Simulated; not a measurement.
# Si on Ni(111): change of the work function, part 4 of 5

Aim: the work function of Ni(111) at several coverages of Si (hcp site), and the dipole that each adsorbate carries.

Plane-wave DFT, PBE-D3(BJ), built-in PAW.

So far, work function, upper face (eV): step 2 (the clean slab) 5.07; step 3 (17 atoms, coverage 0.25 ML, cell 2x2) 4.80; step 4 (18 atoms, coverage 0.5 ML, cell 2x2) 4.74.

**5. The covered slab, k-mesh 14×14×1, coverage 1 ML**

System of this step: Si/Ni(111). The cell holds 5 atoms: 4 Ni and 1 Si. Cell: a = 2.489 Å, b = 2.489 Å, c = 26.024 Å, α = 90.0°, β = 90.0°, γ = 60.0°. Vacuum lies along c.

Another coverage, to see how the dipoles act on each other as their distance changes.

Contents of input.yaml:

```yaml
crystal:
  lattice:
    - [2.4890158698, 0.0, 0.0]
    - [1.2445079349, 2.1555509736, 0.0]
    - [0.0, 0.0, 26.0242230792]
  atoms:
    - { symbol: Ni, position: [0.0, 0.0, 0.3458316497], spin: 0.7 }
    - { symbol: Ni, position: [0.3333333333, 0.3333333333, 0.4239232392], spin: 0.7 }
    - { symbol: Ni, position: [0.6666666667, 0.6666666667, 0.500490187], spin: 0.71 }
    - { symbol: Ni, position: [0.0, 0.0, 0.5770915517], spin: 0.7 }
    - { symbol: Si, position: [0.6666666667, 0.6666666667, 0.6541683503] }
magnetization:
  spin_polarized: true
kpoints:
  mp_grid: { grid: [14, 14, 1] }
hamiltonian:
  xc: pbe
  dispersion: d3bj
scf:
  occupations: { method: fermi_dirac, width: 0.1 }
  convergence: { dr2_threshold: 1.0e-08 }
efield:
  axis: 3
  dipole_correction: true
  ramp_position: 0.97
  ramp_width: 0.06
relax:
  f_tol: 0.02
  max_steps: 60
  constraints: [{ sites: [0, 1] }]
output:
  bader: true
  write_potential: true
  write_density: true
  volumetric_format: npy
```

Command:

```sh
$ dft run input.yaml --threads 8 --pin off --max-ram 12288MiB --backend cpu --events-out ev --progress --plain --runs-dir out
```

Numbers of over 12 decimals in the logs are rounded to 6 here.

Log:

```text
[...]
Crystal: 5 atoms, lattice volume = 139.625 Å³
Basis set: ecut = 420 eV, 2625 PW (Γ), exchange–correlation on 36×36×360 points (8 copies of the dense FFT grid, shifted against one another)
Bands: 48, of which v1, the nominal top of the filled ones, is band 38 counted from 1 (37 counted from 0)
[...]
--- Bader charges: 5 sites ---
  site symbol  charge [e]  shift [e]    m [muB]
     0     Ni     -0.0269     0.0001     0.6813
     1     Ni      0.0328     0.0001     0.6765
     2     Ni     -0.0115     0.0000     0.5573
     3     Ni     -0.1692     0.0016     0.1013
     4     Si      0.1749     0.0016    -0.0023
  estimated error of the sums over rays = 2.7e-4 e
[key lines of the parts left out:]
SCF converged after 12 iterations
Magnetization: 2.0141 μB (39.0070 up, 36.9930 down)
Free energy (F): -23995.798344 eV
Fermi energy:    3.962335 eV
Dipole field:    D = 0.023422 V/Å  (p = 0.018073 e·Å, saw-weighted, corrected)
Work function:   Φ+ = 4.4624 eV   Φ− = 5.0720 eV
```

It took 43 s on 8 threads of Intel Xeon Platinum 8259CL at 2.50GHz (Skylake/Cascade Lake), shared host; peak memory 0.83 GiB; 5.2 min of CPU time.

Step by step:

| step | energy less that of the first step (eV) | largest force component (eV/Å) |
| --- | --- | --- |
| 1 | 0.0000 | 0.7262 |
| 2 | -0.0172 | 0.4846 |
| 3 | -0.0293 | 0.0516 |
| 4 | -0.0295 | 0.0118 |

The run keeps the 6 symmetry operations that it works with, so distortions that break them were not tested.

The atoms that moved most (Å):

| atom | dx | dy | dz | length |
| --- | --- | --- | --- | --- |
| Ni4 | 0.000 | 0.000 | 0.052 | 0.052 |
| Si5 | 0.000 | 0.000 | -0.039 | 0.039 |

Final coordinates:

```xyz
5
Lattice="2.4890 0.0000 0.0000 1.2445 2.1556 0.0000 0.0000 0.0000 26.0242" Properties=species:S:1:pos:R:3
Ni    0.0000    0.0000    9.0000
Ni    1.2445    0.7185   11.0323
Ni    2.4890    1.4370   13.0250
Ni    0.0000    0.0000   15.0702
Si    2.4890    1.4370   16.9852
```

The relaxation took 4 steps and lowered the energy by 0.030 eV; the largest force on the free atoms ends at 0.012 eV/Å.

The covered face has 4.46 eV, -0.61 eV against the clean one; the bare back face has moved by -0.01 eV, a measure of how thin the slab is.

**6. Work function against coverage**

This step: plane-wave DFT, PBE-D3(BJ), built-in PAW; work function against coverage.

The runs are now put side by side.

Numbers from this step:

| Property | Result |
| --- | --- |
| work function of the clean face | 5.068 eV |
| largest change of the work function | -0.6054 eV |

The work function of the covered face by coverage:

| coverage (adsorbates/nm²) | work function of the covered face (eV) |
| --- | --- |
| 0.00 | 5.07 |
| 4.66 | 4.80 |
| 9.32 | 4.74 |
| 18.64 | 4.46 |

The dipole per adsorbate comes from the change of the cell's dipole. Coverage, by row:

| coverage (1/nm²) | coverage (ML) | work function (eV) | change (eV) | dipole per adsorbate, positive end outwards (debye) | mean height of the added atoms over the highest substrate atom (Å) |
| --- | --- | --- | --- | --- | --- |
| 4.66 | 0.25 | 4.802 | -0.2654 | 0.142 | 1.63 |
| 9.319 | 0.5 | 4.743 | -0.3247 | 0.088 | 1.749 |
| 18.64 | 1 | 4.462 | -0.6054 | 0.085 | 1.915 |

**7. The slab at 0.25 ML, atoms frozen**

This step: plane-wave DFT, PBE-D3(BJ), built-in PAW.

System of this step: Si/Ni(111). The cell holds 17 atoms: 16 Ni and 1 Si. Cell: a = 4.978 Å, b = 4.978 Å, c = 26.024 Å, α = 90.0°, β = 90.0°, γ = 60.0°. Vacuum lies along c.

To see where the charge goes, the covered slab, the bare substrate and the adsorbate layer are each run at the same frozen positions and on the same grid.

Contents of input.yaml:

```yaml
crystal:
  lattice:
    - [4.9780317395, 0.0, 0.0]
    - [2.4890158698, 4.3111019473, 0.0]
    - [0.0, 0.0, 26.0242230792]
  atoms:
    - { symbol: Ni, position: [0.0, 0.0, 0.3458316497], spin: 0.7 }
    - { symbol: Ni, position: [0.1666666667, 0.1666666667, 0.4239232392], spin: 0.7 }
    - { symbol: Ni, position: [0.3333333333, 0.3333333333, 0.5001138452], spin: 0.7 }
    - { symbol: Ni, position: [0.0, 0.0, 0.5787140007], spin: 0.7 }
    - { symbol: Ni, position: [0.0, 0.5, 0.3458316497], spin: 0.7 }
    - { symbol: Ni, position: [0.1666666667, 0.6666666667, 0.4239232392], spin: 0.7 }
    - { symbol: Ni, position: [0.3308662125, 0.8345668937, 0.5006013481], spin: 0.7 }
    - { symbol: Ni, position: [-0.0084097367, 0.5042048683, 0.5778728598], spin: 0.7 }
    - { symbol: Ni, position: [0.5, 0.0, 0.3458316497], spin: 0.7 }
    - { symbol: Ni, position: [0.6666666667, 0.1666666667, 0.4239232392], spin: 0.7 }
    - { symbol: Ni, position: [0.8345668937, 0.3308662125, 0.5006013481], spin: 0.7 }
    - { symbol: Ni, position: [0.5042048683, -0.0084097367, 0.5778728598], spin: 0.7 }
    - { symbol: Ni, position: [0.5, 0.5, 0.3458316497], spin: 0.7 }
    - { symbol: Ni, position: [0.6666666667, 0.6666666667, 0.4239232392], spin: 0.7 }
    - { symbol: Ni, position: [0.8345668937, 0.8345668937, 0.5006013481], spin: 0.7 }
    - { symbol: Ni, position: [0.5042048683, 0.5042048683, 0.5778728598], spin: 0.7 }
    - { symbol: Si, position: [0.3333333333, 0.3333333333, 0.6413534317] }
magnetization:
  spin_polarized: true
kpoints:
  mp_grid: { grid: [7, 7, 1] }
hamiltonian:
  xc: pbe
  dispersion: d3bj
scf:
  occupations: { method: fermi_dirac, width: 0.1 }
  convergence: { dr2_threshold: 1.0e-08 }
efield:
  axis: 3
  dipole_correction: true
  ramp_position: 0.97
  ramp_width: 0.06
output:
  write_potential: true
  write_density: true
  volumetric_format: npy
```

Log:

```text
[...]
Crystal: 17 atoms, lattice volume = 558.501 Å³
Basis set: ecut = 420 eV, 10941 PW (Γ)
Bands: 182, of which v1, the nominal top of the filled ones, is band 146 counted from 1 (145 counted from 0)
Symmetry: 6 space group operations
k-points: 8 of 49 (time reversal used)
[...]
Starting moments: Σ|m| = 11.2 μB on 16 of 17 sites
[...]
SCF iter   1: F=—  HF=-94057.765764 eV  |F-HF|=—  |Δ(HF+E_count)|=         —  Δρ=3.24e-2 (↑1.78e-2 ↓3.24e-2)  dr2=1.59e1  dr2_m=2.11e0  M=12.060 μB ∫|m|=12.826 μB  β_m=1.00  ethr=3.10e-3  p=-0.000 e·Å  D=-8.97e-7 V/Å  ΔV_dip=0.00 eV  dr2_dipole=4.41e-1  V_vac-E_F(+/−)=7.16/7.16 eV  ⟨swp⟩=9.1  Hψ=14262  notcnv=0  defer=217
[...]
SCF iter  18: F=-94073.138055 eV  HF=-94073.138055 eV  |F-HF|=9.88e-9  |Δ(HF+E_count)|=   2.10e-9  Δρ=6.73e-7 (↑2.10e-7 ↓6.73e-7)  dr2=8.96e-9  dr2_m=3.37e-10  M=8.735 μB ∫|m|=10.212 μB  ethr=1.00e-12  p=0.031 e·Å  D=1.01e-2 V/Å  ΔV_dip=-0.26 eV  dr2_dipole=1.69e-9  V_vac-E_F(+/−)=4.80/5.07 eV  ⟨swp⟩=12.4  Hψ=12769  notcnv=0
SCF 1 converged in 18 iterations: F = -94073.138055 eV  dr2 = 8.96e-9
[...]
SCF converged after 18 iterations
Magnetization: 8.7347 μB (150.3674 up, 141.6326 down)
Absolute magnetization: 10.2225 μB (∫|ρ↑−ρ↓|, with the PAW one-centre terms)
[...]
Per-site moments (μB) at R_I (Å): [(0.705088, 1.026719), (0.697644, 1.010125), (0.635511, 1.010125), (0.558890, 1.024377), (0.696166, 1.026719), (0.697644, 1.010125), (0.620583, 1.013094), (0.245882, 0.913088), (0.696166, 1.026719), (0.697644, 1.010125), (0.620583, 1.013094), (0.245882, 0.913088), (0.696166, 1.026719), (0.699775, 1.016938), (0.620583, 1.013094), (0.245882, 0.913088), (-0.024874, 0.913088)]
Free energy (F): -94073.138055 eV
[...]
Internal energy: -94072.231663 eV  (E = F + TS)
E sigma→0 (E₀):  -94072.684859 eV
Entropy (-TS):   -0.906391 eV (-53.317 meV/atom)
Fermi energy:    2.692201 eV
Dipole field:    D = 0.010148 V/Å  (p = 0.031320 e·Å, saw-weighted, corrected)
Work function:   Φ+ = 4.8017 eV   Φ− = 5.0658 eV
[...]
--- Band table (eV; the first three rows and the last of 16) ---
  k-point 0 ↑: bands = [... 142 lower, 2.2841, 2.2841, 2.2851, 2.3736, 2.4446, 2.4446, 2.4660, 2.6755, ... 32 higher]
  k-point 1 ↑: bands = [... 142 lower, 2.1653, 2.1771, 2.2069, 2.2652, 2.2886, 2.3704, 2.3743, 2.7858, ... 32 higher]
  k-point 2 ↑: bands = [... 142 lower, 2.0594, 2.1053, 2.1184, 2.1411, 2.1763, 2.1943, 2.2155, 2.2257, ... 32 higher]
  k-point 7 ↓: bands = [... 142 lower, 2.6957, 2.7191, 2.7331, 2.7435, 2.7752, 2.7863, 2.8190, 2.8351, ... 32 higher]
```

Elapsed: 77 s, on 8 threads; peak memory 4.4 GiB; 8.7 min of CPU time.

This step gave:

```
energy at zero smearing        : -94072.6849 eV
total moment                   : 8.735 μB
work function, upper face      : 4.802 eV
work function, lower face      : 5.066 eV
dipole along the normal        : 0.03132 e·Å
step between the vacuum levels : -0.2641 eV
```

The work function of the upper face is 4.80 eV.

**8. The substrate of the 0.25 ML cell alone**

System of this step: Si/Ni(111), substrate alone, atoms held. The cell holds 16 atoms: 16 Ni. Cell: a = 4.978 Å, b = 4.978 Å, c = 26.024 Å, α = 90.0°, β = 90.0°, γ = 60.0°. Vacuum lies along c.

The second part, atoms unmoved.

input.yaml, the sections that differ from step 7:

```yaml
crystal:
  lattice:
    - [4.9780317395, 0.0, 0.0]
    - [2.4890158698, 4.3111019473, 0.0]
    - [0.0, 0.0, 26.0242230792]
  atoms:
    - { symbol: Ni, position: [0.0, 0.0, 0.3458316497], spin: 0.71 }
    - { symbol: Ni, position: [0.1666666667, 0.1666666667, 0.4239232392], spin: 0.7 }
    - { symbol: Ni, position: [0.3333333333, 0.3333333333, 0.5001138452], spin: 0.64 }
    - { symbol: Ni, position: [0.0, 0.0, 0.5787140007], spin: 0.56 }
    - { symbol: Ni, position: [0.0, 0.5, 0.3458316497], spin: 0.7 }
    - { symbol: Ni, position: [0.1666666667, 0.6666666667, 0.4239232392], spin: 0.7 }
    - { symbol: Ni, position: [0.3308662125, 0.8345668937, 0.5006013481], spin: 0.62 }
    - { symbol: Ni, position: [-0.0084097367, 0.5042048683, 0.5778728598], spin: 0.25 }
    - { symbol: Ni, position: [0.5, 0.0, 0.3458316497], spin: 0.7 }
    - { symbol: Ni, position: [0.6666666667, 0.1666666667, 0.4239232392], spin: 0.7 }
    - { symbol: Ni, position: [0.8345668937, 0.3308662125, 0.5006013481], spin: 0.62 }
    - { symbol: Ni, position: [0.5042048683, -0.0084097367, 0.5778728598], spin: 0.25 }
    - { symbol: Ni, position: [0.5, 0.5, 0.3458316497], spin: 0.7 }
    - { symbol: Ni, position: [0.6666666667, 0.6666666667, 0.4239232392], spin: 0.7 }
    - { symbol: Ni, position: [0.8345668937, 0.8345668937, 0.5006013481], spin: 0.62 }
    - { symbol: Ni, position: [0.5042048683, 0.5042048683, 0.5778728598], spin: 0.25 }
# magnetization, kpoints, hamiltonian, scf, efield, output: as in step 7
```

Log:

```text
[...]
Crystal: 16 atoms, lattice volume = 558.501 Å³
Basis set: ecut = 420 eV, 10941 PW (Γ)
Bands: 179, of which v1, the nominal top of the filled ones, is band 144 counted from 1 (143 counted from 0)
Symmetry: 6 space group operations
k-points: 8 of 49 (time reversal used)
[...]
Starting moments: Σ|m| = 9.42 μB on 16 of 16 sites
[...]
SCF iter   1: F=—  HF=-93422.032077 eV  |F-HF|=—  |Δ(HF+E_count)|=         —  Δρ=4.59e-2 (↑2.74e-2 ↓4.59e-2)  dr2=1.10e1  dr2_m=6.02e0  M=13.401 μB ∫|m|=14.165 μB  β_m=0.71  ethr=3.10e-3  p=-0.000 e·Å  D=-8.96e-7 V/Å  ΔV_dip=0.00 eV  dr2_dipole=2.17e-3  V_vac-E_F(+/−)=7.19/7.19 eV  ⟨swp⟩=9.9  Hψ=14279  notcnv=0  defer=154
[...]
SCF iter  18: F=-93436.242113 eV  HF=-93436.242113 eV  |F-HF|=4.16e-9  |Δ(HF+E_count)|=  2.91e-11  Δρ=5.75e-7 (↑1.89e-7 ↓5.75e-7)  dr2=4.06e-9  dr2_m=2.25e-10  M=10.582 μB ∫|m|=12.163 μB  ethr=2.30e-12  p=0.001 e·Å  D=1.92e-4 V/Å  ΔV_dip=-0.01 eV  dr2_dipole=1.44e-10  V_vac-E_F(+/−)=5.07/5.08 eV  ⟨swp⟩=12.2  Hψ=12118  notcnv=0
SCF 1 converged in 18 iterations: F = -93436.242113 eV  dr2 = 4.06e-9
[...]
SCF converged after 18 iterations
Magnetization: 10.5823 μB (149.2911 up, 138.7089 down)
Absolute magnetization: 12.1759 μB (∫|ρ↑−ρ↓|, with the PAW one-centre terms)
[...]
Per-site moments (μB) at R_I (Å): [(0.700826, 1.026719), (0.705877, 1.010125), (0.703107, 1.010125), (0.700137, 1.024377), (0.698339, 1.026719), (0.705877, 1.010125), (0.707554, 1.013094), (0.701433, 1.000816), (0.698339, 1.026719), (0.705877, 1.010125), (0.707554, 1.013094), (0.701433, 1.000816), (0.698339, 1.026719), (0.708576, 1.016938), (0.707554, 1.013094), (0.701433, 1.000816)]
Free energy (F): -93436.242113 eV
[...]
Internal energy: -93435.315557 eV  (E = F + TS)
E sigma→0 (E₀):  -93435.778835 eV
Entropy (-TS):   -0.926555 eV (-57.910 meV/atom)
Fermi energy:    2.223693 eV
Dipole field:    D = 0.000182 V/Å  (p = 0.000563 e·Å, saw-weighted, corrected)
Work function:   Φ+ = 5.0743 eV   Φ− = 5.0790 eV
[...]
--- Band table (eV; the first three rows and the last of 16) ---
  k-point 0 ↑: bands = [... 140 lower, 1.6588, 1.6588, 1.8059, 1.8059, 1.8085, 1.8169, 1.8169, 1.8174, ... 31 higher]
  k-point 1 ↑: bands = [... 140 lower, 1.6140, 1.6561, 1.6591, 1.7091, 1.7129, 1.7296, 1.7442, 2.0077, ... 31 higher]
  k-point 2 ↑: bands = [... 140 lower, 1.4967, 1.5163, 1.5855, 1.5915, 1.5976, 1.6112, 1.6447, 1.6788, ... 31 higher]
  k-point 7 ↓: bands = [... 140 lower, 2.2640, 2.3005, 2.3177, 2.3258, 2.3329, 2.3619, 2.3665, 2.3768, ... 31 higher]
```

Elapsed: 75 s, on 8 threads; peak memory 4.4 GiB; 8.7 min of CPU time.

This step gave:

| Item | Value |
| --- | --- |
| energy at zero smearing | -93435.7788 eV |
| total moment | 10.58 μB |
| work function, upper face | 5.074 eV |
| dipole along the normal | 5.63e-4 e·Å |

Site moment by atom:

| atom | site moment (μB) |
| --- | --- |
| Ni1 | 0.701 |
| Ni2 | 0.706 |
| Ni3 | 0.703 |
| Ni4 | 0.700 |
| Ni5 | 0.698 |
| Ni6 | 0.706 |
| Ni7 | 0.708 |
| Ni8 | 0.701 |
| Ni9 | 0.698 |
| Ni10 | 0.706 |
| Ni11 | 0.708 |
| Ni12 | 0.701 |
| Ni13 | 0.698 |
| Ni14 | 0.709 |
| Ni15 | 0.708 |
| Ni16 | 0.701 |

The work function of the upper face is 5.07 eV.

**9. The adsorbate layer of the 0.25 ML cell alone**

System of this step: Si/Ni(111), adsorbate layer alone, atoms held. The cell holds 1 atom: 1 Si. Its edges and angles: a = 4.978 Å, b = 4.978 Å, c = 26.024 Å, α = 90.0°, β = 90.0°, γ = 60.0°. Vacuum lies along c.

The third part; a free layer of atoms may carry a moment, so spin is on.

input.yaml, the sections that differ from step 8:

```yaml
crystal:
  lattice:
    - [4.9780317395, 0.0, 0.0]
    - [2.4890158698, 4.3111019473, 0.0]
    - [0.0, 0.0, 26.0242230792]
  atoms:
    - { symbol: Si, position: [0.3333333333, 0.3333333333, 0.6413534317], spin: 1.0 }
# magnetization, kpoints, hamiltonian, scf, efield, output: as in step 8
```

Log:

```text
[...]
Crystal: 1 atoms, lattice volume = 558.501 Å³
Basis set: ecut = 420 eV, 10941 PW (Γ)
Bands: 7, of which v1, the nominal top of the filled ones, is band 2 counted from 1 (1 counted from 0)
Symmetry: 12 space group operations
k-points: 8 of 49
[...]
Starting moments: Σ|m| = 1 μB on 1 of 1 site
[...]
SCF iter   7: F=—  HF=-631.618517 eV  |F-HF|=—  |Δ(HF+E_count)|=   4.01e-4  Δρ=2.13e-4 (↑2.13e-4 ↓2.40e-5)  dr2=5.01e-4  dr2_m=5.78e-5  M=1.998 μB ∫|m|=1.998 μB  β_m=1.20  ethr=8.74e-6  p=0.000 e·Å  D=3.87e-6 V/Å  ΔV_dip=-0.00 eV  dr2_dipole=4.73e-11  V_vac-E_F(+/−)=4.69/4.69 eV  ⟨swp⟩=2.4  Hψ=192  notcnv=0
[...]
spin-set hold released at iteration 7 (site moments contracting): the magnetisation degrees of freedom join the quasi-Newton model from the next iteration; the mixer history was flushed
SCF iter   8: F=—  HF=-631.618578 eV  |F-HF|=—  |Δ(HF+E_count)|=   6.08e-5  Δρ=1.50e-4 (↑1.50e-4 ↓6.83e-5)  dr2=4.56e-4  dr2_m=9.40e-6  M=1.999 μB ∫|m|=1.999 μB  β_m=1.20  ethr=8.74e-6  p=0.000 e·Å  D=2.21e-6 V/Å  ΔV_dip=-0.00 eV  dr2_dipole=1.13e-11  V_vac-E_F(+/−)=4.68/4.68 eV  ⟨swp⟩=2.0  Hψ=142  notcnv=0  κ⁻¹=1.0e0(r=1)
density mixer auto → broyden: no gap read (density of states about μ 1.47 of a free-electron gas's, 8 screened modes)
SCF iter   9: F=—  HF=-631.618379 eV  |F-HF|=—  |Δ(HF+E_count)|=   1.99e-4  Δρ=7.74e-5 (↑5.53e-6 ↓7.74e-5)  dr2=5.69e-5  dr2_m=7.67e-6  M=1.999 μB ∫|m|=1.999 μB  β_m=1.20  ethr=8.74e-6  p=0.000 e·Å  D=6.76e-7 V/Å  ΔV_dip=-0.00 eV  dr2_dipole=3.99e-13  V_vac-E_F(+/−)=4.65/4.65 eV  ⟨swp⟩=1.5  Hψ=120  notcnv=0  κ⁻¹=1.1e-1(r=2)
[...]
SCF iter  16: F=-631.618505 eV  HF=-631.618505 eV  |F-HF|=3.49e-11  |Δ(HF+E_count)|=  5.22e-10  Δρ=2.74e-8 (↑2.74e-8 ↓3.10e-9)  dr2=5.57e-12  dr2_m=1.04e-12  M=1.999 μB ∫|m|=1.999 μB  ethr=6.60e-12  p=0.000 e·Å  D=2.94e-8 V/Å  ΔV_dip=-0.00 eV  dr2_dipole=1.62e-16  V_vac-E_F(+/−)=4.65/4.65 eV  ⟨swp⟩=1.1  Hψ=323  notcnv=0
SCF 1 converged in 16 iterations: F = -631.618505 eV  dr2 = 5.57e-12
[...]
this state was not tested for a lower state beside it, because the mixer in use, unlike msr1, does not test its closes by its own steps (another_mixer; see scf.mixing.algorithm and scf.lower_state_search)
SCF converged after 16 iterations
an eigenvalue changed by more than its tolerance at an iteration that met the thresholds in force, so the SCF went on 2 times, its first undamped step at iteration 15: the last check found none over its tolerance
Magnetization: 1.9986 μB (2.9993 up, 1.0007 down)
Absolute magnetization: 1.9986 μB (∫|ρ↑−ρ↓|, with the PAW one-centre terms)
[...]
Per-site moments (μB) at R_I (Å): [(1.774710, 2.053438)]
Free energy (F): -631.618505 eV
[...]
Internal energy: -631.523982 eV  (E = F + TS)
E sigma→0 (E₀):  -631.571243 eV
Entropy (-TS):   -0.094523 eV (-94.523 meV/atom)
Fermi energy:    -4.193942 eV
Dipole field:    D = 0.000000 V/Å  (p = 0.000000 e·Å, saw-weighted, corrected)
Work function:   Φ+ = 4.6547 eV   Φ− = 4.6547 eV
[...]
--- Band table (eV; the first three rows and the last of 16) ---
[...]
```

Elapsed: 5 s, on 8 threads; peak memory 0.87 GiB.

This step gave:

```
energy at zero smearing   : -631.5712 eV
total moment              : 1.999 μB
site moments              : 1.775 μB
work function, upper face : 4.655 eV
dipole along the normal   : 5.91e-8 e·Å
```

Site moment by atom:

| atom | site moment (μB) |
| --- | --- |
| Si1 | 1.77 |

The free layer carries a moment of 2.0 μB a cell.

**10. Where the charge went at 0.25 ML**

This step: plane-wave DFT, PBE-D3(BJ), built-in PAW; density difference on adsorption.

The densities of the parts are taken from that of the whole and averaged over planes; the first moment of what is left gives the step in the potential.

This step gave:

```yaml
largest_charge_moved: -0.007254 e/Å²
potential_step_from_the_moved_charge: -0.2578 eV
```

The electron density difference oscillates, so the rows of the table below give means over windows of 0.5 Å about each position, cut where the curve ends. Its maxima inside the range that stand out by 2 % of the span (Å: e/Å³): 8.96: 5.1e-4, 12.72: 0.00201, 13.30: 0.00326, 15.04: -4.3e-5, 15.90: 0.0185. Its minima: 11.28: -4.3e-4, 13.01: -0.00278, 14.75: -0.00591, 15.33: -0.0123, 17.20: -0.00392.

Planar mean, whole system less its parts. Table of electron density difference by z; means over each step:

| z (Å) | electron density difference (e/Å³) |
| --- | --- |
| 5.5 | 1.8e-6 |
| 6.0 | 3.8e-6 |
| 6.5 | 6.4e-6 |
| 7.0 | 4.5e-6 |
| 7.5 | -2.6e-5 |
| 8.0 | -1.2e-4 |
| 8.5 | -8.6e-5 |
| 9.0 | 3.2e-4 |
| 9.5 | -2.1e-4 |
| 10.0 | 9.0e-6 |
| 10.5 | 1.3e-4 |
| 11.0 | -1.1e-4 |
| 11.5 | -2.7e-4 |
| 12.0 | -1.6e-4 |
| 12.5 | 4.6e-4 |
| 13.0 | -2.4e-4 |
| 13.5 | 0.00174 |
| 14.0 | -0.00262 |
| 14.5 | -0.00456 |
| 15.0 | -0.00411 |
| 15.5 | -8.5e-4 |
| 16.0 | 0.0162 |
| 16.5 | 0.00542 |
| 17.0 | -0.00279 |
| 17.5 | -0.00351 |
| 18.0 | -0.00242 |
| 18.5 | -0.00131 |
| 19.0 | -5.8e-4 |
| 19.5 | -2.3e-4 |
| 20.0 | -9.0e-5 |
| 20.5 | -3.2e-5 |
| 21.0 | -1.1e-5 |
| 21.5 | -3.5e-6 |
| 22.0 | -1.1e-6 |

Planar mean, whole system less its parts. The electrons moved below z by z:

z (Å), electrons moved below z (e/Å²) and a bar from the least value:
```
        5    0.00000 #############
        6    0.00000 #############
        7    0.00001 #############
        8   -0.00004 #############
        9    0.00001 #############
       10   -0.00007 #############
       11   -0.00001 #############
       12   -0.00022 ############
       13   -0.00023 ############
       14    0.00014 ##############
       15   -0.00366 
       16    0.00023 ##############
       17    0.00477 ##############################
       18    0.00149 ##################
       19    0.00026 ##############
       20    0.00003 #############
       21    0.00000 #############
       22    0.00000 #############
```

[end of part 4 of 5]

[Logs are printed without paths, hosts, clocks, repeated set-up lines and the standing remarks that a program may print on its own settings, such as how far it seeks lower states.]

[Hosts, paths, dates, database ids (printed as entryN), source tags and the programs' standing remarks are cut or masked in the printed files.]

[Maps of the electrostatic potential energy from the program leave out the sawtooth potential of an applied field or a dipole correction, so their vacuum need not be flat; planar profiles and work functions include it.]
